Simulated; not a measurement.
Sheet: CuCl, a sheet with vacuum.

```
CELL_PARAMETERS angstrom
3.41476 0.00000 0.00000
0.00000 3.41476 0.00000
0.00000 0.00000 23.80000
ATOMIC_POSITIONS crystal
Cu 0.50000 0.50000 0.29412
Cl 0.00000 0.00000 0.29412
```

The cell was built by a generator and needn't be a form met in nature.

Base run:

| Property | Result |
| --- | --- |
| Program | unnamed code |
| Functional | LDA |
| Potentials or basis | all-electron LAPW, scalar-relativistic |
| Cutoff | 248 eV (chosen from the basis error) |
| Basis error allowed | 0.002 eV/atom |
| k mesh | 8 × 8 × 1 |
| Occupations | fermi-dirac, width 0.05 eV |
| Spin | no spin polarisation |

Its results: band gap on the k mesh 0.25 eV, indirect (least direct gap 1.91 eV).

Q: The run is repeated on the same cell with these changes: functional from LDA to PBE. What comes out?

A: Band gap on the k mesh 0.34 eV, indirect (least direct gap 1.94 eV).

Caveats: the density of states is complete only up to the lowest level of the last band computed (some runs).

Of two timed runs behind this (inputs of 2 atoms), the shorter needed 10 s of wall time and the longer 30 s, on 4 threads of Intel Xeon at 2.5 GHz (Skylake/Cascade Lake). For example: LDA single point, 10 s. The hosts were shared, so the times are rough. The program was a development build.
